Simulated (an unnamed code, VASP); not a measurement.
## CsH in two plane-wave programs

Wanted: the spread between two codes on one cell, functional and k mesh. The cell is generated by rule, not measured, and may not be a known phase. The cell is taken from a series of runs on this material, whose earlier steps may have relaxed, scaled, displaced or heated it; both programs get it as it stands.

Main program and level: unnamed code; plane waves, with VASP 6.6.1 beside it; PBE.

The structure was built from a prototype and need not be the compound's stable phase.

## 1. The structure

Symmetry: F-43m, No. 216, cubic system. The conventional cell has a = 7.000 Å, b = 7.000 Å, c = 7.000 Å, α = 90.00°, β = 90.00°, γ = 90.00°. Nearest to Cs lie 4 H at 3.03 Å. Nearest to H lie 4 Cs at 3.03 Å. Farther neighbours are not listed.

## 2. VASP: zone-centre phonons, PBE

Second derivatives magnify differences that forces hide, and they need a tight electronic threshold.

Lines of VASP's logs that name or quote its potential files are left out.

File INCAR:

```
SYSTEM = CsH
PREC = Accurate
ENCUT = 500
EDIFF = 1E-08
NELM = 120
ISMEAR = 0
SIGMA = 0.01
LREAL = .FALSE.
ALGO = Normal
GGA = PE
NBANDS = 11
LORBIT = 11
LWAVE = .FALSE.
LCHARG = .FALSE.
ISIF = 2
IBRION = 8
LASPH = .TRUE.
GGA_COMPAT = .FALSE.
EFERMI = MIDGAP
```

File POSCAR:

```
CsH
1.0
    0.0000000000      3.5000870013      3.5000870013
    3.5000870013      0.0000000000      3.5000870013
    3.5000870013      3.5000870013      0.0000000000
Cs H
1 1
Direct
    0.0000000000      0.0000000000      0.0000000000
    0.2500000000      0.2500000000      0.2500000000
```

File KPOINTS:

```
Automatic mesh
0
Gamma
8 8 8
0 0 0
```

PAW data sets: Cs_sv and H (PBE family, release 64).

On the command line:

```sh
$ export OMP_NUM_THREADS=3
$ mpirun -np 1 vasp_std
```

Numbers of over 12 decimals in the logs are rounded to 6 here.

What it wrote:

```text
[banner, memory and clock lines left out]
running    1 mpi-ranks, on    1 nodes
 distrk:  each k-point on    1 cores,    1 groups
 distr:  one band on    1 cores,    1 groups
 Offloading initialized ...    1 GPUs detected
 POSCAR found type information on POSCAR CsH
 POSCAR found :  2 types and       2 ions
 LDA part: xc-table for (Slater+PW92), standard interpolation
 POSCAR, INCAR and KPOINTS ok, starting setup
 FFT: planning ... GRIDC
 FFT: planning ... GRID_SOFT
 FFT: planning ... GRID
 WAVECAR not read
 entering main loop
       N       E                     dE             d eps       ncg     rms          rms(c)
DAV:   1     0.497725172156E+02    0.49773E+02   -0.37627E+03   638   0.695E+02
DAV:   2    -0.831449133312E+00   -0.50604E+02   -0.48236E+02   794   0.115E+02
DAV:   3    -0.539223124250E+01   -0.45608E+01   -0.45554E+01   782   0.400E+01
DAV:   4    -0.544248007384E+01   -0.50249E-01   -0.50245E-01   789   0.491E+00
DAV:   5    -0.544270655499E+01   -0.22648E-03   -0.22648E-03   819   0.309E-01    0.405E+00
DAV:   6    -0.458130564330E+01    0.86140E+00   -0.74741E-01   704   0.320E+00    0.172E+00
DAV:   7    -0.440452739266E+01    0.17678E+00   -0.10558E+00   716   0.314E+00    0.841E-01
DAV:   8    -0.446203068199E+01   -0.57503E-01   -0.17648E-01   698   0.154E+00    0.650E-01
DAV:   9    -0.444355606151E+01    0.18475E-01   -0.80424E-02   748   0.997E-01    0.100E-01
DAV:  10    -0.444501655448E+01   -0.14605E-02   -0.95624E-03   740   0.350E-01    0.186E-01
DAV:  11    -0.444416031835E+01    0.85624E-03   -0.18078E-03   710   0.164E-01    0.693E-02
DAV:  12    -0.444401350583E+01    0.14681E-03   -0.75620E-04   730   0.918E-02    0.607E-03
DAV:  13    -0.444401992376E+01   -0.64179E-05   -0.30223E-05   775   0.229E-02    0.277E-03
DAV:  14    -0.444402068882E+01   -0.76506E-06   -0.15015E-06   743   0.713E-03    0.120E-03
DAV:  15    -0.444402071450E+01   -0.25682E-07   -0.25530E-07   746   0.216E-03    0.260E-04
DAV:  16    -0.444402071156E+01    0.29442E-08   -0.22116E-08   752   0.775E-04
   1 F= -.44440207E+01 E0= -.44440207E+01  d E =0.000000E+00
 Linear response reoptimize wavefunctions to high precision
DAV:   1    -0.444402071466E+01   -0.31074E-08   -0.78821E-10   783   0.139E-04
DAV:   2    -0.444402071466E+01   -0.68212E-12   -0.64781E-12   435   0.127E-05
 Linear response DOF=            2
 Linear response progress:
  Degree of freedom:   1/  2
       N       E                     dE             d eps       ncg     rms          rms(c)
RMM:   1    -0.185518589460E+00   -0.18552E+00    0.97934E-02  3532   0.203E+00
RMM:   2    -0.187002378527E+00   -0.14838E-02   -0.29352E-03  3184   0.381E-01    0.182E-02
RMM:   3    -0.187148616128E+00   -0.14624E-03   -0.37778E-05  3962   0.509E-02    0.105E-02
RMM:   4    -0.187182327404E+00   -0.33711E-04   -0.87883E-06  4043   0.215E-02    0.251E-03
RMM:   5    -0.187188539614E+00   -0.62122E-05   -0.51415E-07  4131   0.494E-03    0.747E-04
RMM:   6    -0.187185096782E+00    0.34428E-05   -0.33370E-08  4220   0.133E-03    0.297E-04
RMM:   7    -0.187178282907E+00    0.68139E-05   -0.59301E-09  3947   0.562E-04    0.551E-05
RMM:   8    -0.187178892861E+00   -0.60995E-06    0.92467E-10  4340   0.705E-05    0.267E-05
RMM:   9    -0.187179049663E+00   -0.15680E-06    0.10775E-09  3937   0.855E-05    0.717E-06
RMM:  10    -0.187179175824E+00   -0.12616E-06    0.11047E-09  4377   0.224E-05    0.371E-06
RMM:  11    -0.187179154724E+00    0.21100E-07    0.10448E-09  4352   0.135E-05    0.689E-07
RMM:  12    -0.187179148884E+00    0.58404E-08    0.10223E-09  4037   0.912E-06    0.284E-07
 first order change of Fermi-energy   0.50763E-05
 force on displaced ion       1 direction 1 :  -0.766   0.000   0.000
 Linear response progress:
  Degree of freedom:   2/  2
       N       E                     dE             d eps       ncg     rms          rms(c)
RMM:   1    -0.164483137791E-01   -0.16448E-01   -0.10131E-02  3951   0.344E-01
RMM:   2    -0.160549147511E-01    0.39340E-03   -0.36134E-04  3795   0.663E-02    0.709E-02
RMM:   3    -0.164216158361E-01   -0.36670E-03   -0.65636E-05  3730   0.325E-02    0.409E-02
RMM:   4    -0.172113826923E-01   -0.78977E-03   -0.10581E-04  3372   0.436E-02    0.359E-03
RMM:   5    -0.172431513153E-01   -0.31769E-04   -0.27234E-06  3680   0.891E-03    0.138E-03
RMM:   6    -0.172242252500E-01    0.18926E-04   -0.25215E-07  3920   0.178E-03    0.361E-04
RMM:   7    -0.172286295686E-01   -0.44043E-05   -0.26448E-08  3651   0.123E-03    0.116E-04
RMM:   8    -0.172285772369E-01    0.52332E-07    0.68884E-10  4054   0.367E-04    0.268E-05
RMM:   9    -0.172283624676E-01    0.21477E-06    0.11614E-10  4035   0.481E-05    0.143E-05
RMM:  10    -0.172284183542E-01   -0.55887E-07   -0.17324E-09  3941   0.416E-05    0.179E-06
RMM:  11    -0.172284103723E-01    0.79820E-08   -0.15073E-10  3947   0.385E-06    0.925E-07
 first order change of Fermi-energy  -0.28559E-03
 force on displaced ion       2 direction 1 :  -0.776   0.000   0.000
 Linear response finished
```

Hardware: 1 × NVIDIA H100 80GB HBM3 (shared with other runs) with 1 MPI rank × 3 threads of AMD EPYC 7R13 (Zen 3), shared host.

Parts of OUTCAR (step 2):

```text
ion  position               nearest neighbor table
   1  0.000  0.000  0.000-
   2  0.250  0.250  0.250-

  LATTYP: Found a face centered cubic cell.
 ALAT       =     7.0001740026

 Subroutine GETGRP returns: Found 24 space group operations
 (whereof 24 operations were pure point group operations)

The static configuration has the point symmetry T_d .

 Found     29 irreducible k-points:

   k-points           NKPTS =     29   k-points in BZ     NKDIM =     29   number of bands    NBANDS=     11

   dimension x,y,z NGX =    36 NGY =   36 NGZ =   36
   dimension x,y,z NGXF=    72 NGYF=   72 NGZF=   72

   ENCUT  =  500.0 eV  36.75 Ry    6.06 a.u.   9.02  9.02  9.02*2*pi/ulx,y,z

   NELECT =      10.0000    total number of electrons

 k-points in reciprocal lattice and weights: Automatic mesh
   0.00000000  0.00000000  0.00000000       0.002
   0.12500000  0.00000000  0.00000000       0.016
   0.25000000  0.00000000  0.00000000       0.016
   0.37500000  0.00000000  0.00000000       0.016
   0.50000000  0.00000000  0.00000000       0.008
   0.12500000  0.12500000  0.00000000       0.012
   0.25000000  0.12500000  0.00000000       0.047
   0.37500000  0.12500000  0.00000000       0.047
   0.50000000  0.12500000  0.00000000       0.047
[...]
-0.37500000  0.50000000  0.12500000       0.023
  -0.25000000  0.50000000  0.25000000       0.012

 average (electrostatic) potential at core
       1 -51.8452       2 -33.7707

  Total       -0.0063830     -0.0063830     -0.0063830      0.0000000     -0.0000000      0.0000000
  in kB       -0.1192531     -0.1192531     -0.1192531      0.0000000     -0.0000000      0.0000000
  external PRESSURE =      -0.1192531 kB  Pullay stress =       0.0000000 kB

  energy-cutoff  :      500.00
  volume of cell :       85.76
      direct lattice vectors                 reciprocal lattice vectors
     0.000000000  3.500087001  3.500087001    -0.142853592  0.142853592  0.142853592
     3.500087001  0.000000000  3.500087001     0.142853592 -0.142853592  0.142853592
     3.500087001  3.500087001  0.000000000     0.142853592  0.142853592 -0.142853592

 POSITION                                       TOTAL-FORCE (eV/Angst)
 -----------------------------------------------------------------------------------
      0.00000      0.00000      0.00000        -0.000000     -0.000000      0.000000
      1.75004      1.75004      1.75004         0.000000      0.000000     -0.000000
 -----------------------------------------------------------------------------------
    total drift:                                0.000000      0.000000      0.000000

 Eigenvectors and eigenvalues of the dynamical matrix
 ----------------------------------------------------

   1 f  =   13.818377 THz    86.823422 2PiTHz  460.931433 cm-1    57.148188 meV
             X         Y         Z           dx          dy          dz
      0.000000  0.000000  0.000000     0.079792   -0.031806   -0.000000
      1.750044  1.750044  1.750044    -0.925486    0.368913   -0.000000

   2 f  =   13.818377 THz    86.823422 2PiTHz  460.931433 cm-1    57.148188 meV
             X         Y         Z           dx          dy          dz
      0.000000  0.000000  0.000000     0.031806    0.079792    0.000000
      1.750044  1.750044  1.750044    -0.368913   -0.925486    0.000000

   3 f  =   13.818377 THz    86.823422 2PiTHz  460.931433 cm-1    57.148188 meV
             X         Y         Z           dx          dy          dz
      0.000000  0.000000  0.000000     0.000000    0.000000   -0.085898
      1.750044  1.750044  1.750044     0.000000    0.000000    0.996304

   4 f/i=    0.007233 THz     0.045448 2PiTHz    0.241275 cm-1     0.029914 meV
             X         Y         Z           dx          dy          dz
      0.000000  0.000000  0.000000     0.047658    0.994428    0.038251
      1.750044  1.750044  1.750044     0.004109    0.085736    0.003298

   5 f/i=    0.007233 THz     0.045448 2PiTHz    0.241275 cm-1     0.029914 meV
             X         Y         Z           dx          dy          dz
      0.000000  0.000000  0.000000    -0.000623   -0.038265    0.995569
      1.750044  1.750044  1.750044    -0.000054   -0.003299    0.085834

   6 f/i=    0.007233 THz     0.045448 2PiTHz    0.241275 cm-1     0.029914 meV
             X         Y         Z           dx          dy          dz
      0.000000  0.000000  0.000000     0.995163   -0.047646   -0.001209
      1.750044  1.750044  1.750044     0.085799   -0.004108   -0.000104

 ELASTIC MODULI CONTR FROM IONIC RELAXATION (kBar)
 Direction    XX          YY          ZZ          XY          YZ          ZX
 --------------------------------------------------------------------------------
 XX          -0.0000     -0.0000     -0.0000      0.0000      0.0000     -0.0000
 YY          -0.0000     -0.0000     -0.0000      0.0000      0.0000      0.0000
 ZZ          -0.0000     -0.0000     -0.0000      0.0000      0.0000     -0.0000
 XY           0.0000      0.0000      0.0000    -23.1457      0.0000      0.0000
 YZ           0.0000      0.0000      0.0000      0.0000    -23.1457      0.0000
 ZX          -0.0000      0.0000     -0.0000      0.0000      0.0000    -23.1457
 --------------------------------------------------------------------------------
```

Energies printed during the response cycles are not total energies of the cell.

(Continued in part 2 of 2.)

[Lines on the potential files, build, host, timing and source positions are cut from VASP's logs without a mark.]

[Logs are printed without paths, hosts, clocks, repeated set-up lines and the standing remarks that a program may print on its own settings, such as how far it seeks lower states.]

[Hosts, paths, dates, database ids (printed as entryN), source tags and the programs' standing remarks are cut or masked in the printed files.]

[VASP runs that did not converge can be left out without a line of their own.]
